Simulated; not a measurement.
Cu Kα1 powder pattern (kinematic, no thermal factors).
| 2θ (°) | relative intensity |
| --- | --- |
| 13.64 | 2 |
| 33.08 | 27 |
| 34.06 | 7 |
| 37.73 | 100 |
| 40.30 | 63 |
| 41.73 | 27 |
| 46.57 | 7 |
| 50.17 | 14 |
| 58.15 | 9 |
| 58.47 | 36 |
| 62.49 | 2 |
| 68.85 | 3 |
| 71.71 | 14 |
| 71.85 | 11 |
| 73.40 | 10 |
| 74.38 | 28 |
| 76.88 | 11 |
| 77.85 | 1 |
| 80.59 | 3 |
| 87.09 | 3 |

The pattern is computed from a structure relaxed with the program, DFT PBE, scalar-relativistic, plane waves, PAW. No spin polarisation. Its elements are Ge, N, Zn.

**Question.** Give the structure.

**Answer.** Zn₂GeN.
Space group R-3m:H (No. 166). a = 3.155 Å, b = 3.155 Å, c = 19.462 Å, α = 90.00°, β = 90.00°, γ = 120.00°
```tsv
atom	site	symmetry	x	y	z
Zn	6c	3m	0.0000	0.0000	0.2221
Ge	3a	-3m	0.0000	0.0000	0.0000
N	3b	-3m	0.3333	0.6667	0.1667
```

A pattern alone doesn't exclude other cells with like lines; this is the one computed.

The structure comes from a generated guess; another structure or a mixture of phases may lie lower.

Wall time of the runs with 4 atoms in the input, where recorded: PBE single point, 3.5 min; PBE cell relaxation, 16 min. They ran on one thread of Arm Neoverse V1. This isn't a like-for-like benchmark. The hosts were shared, and the program was a development build.
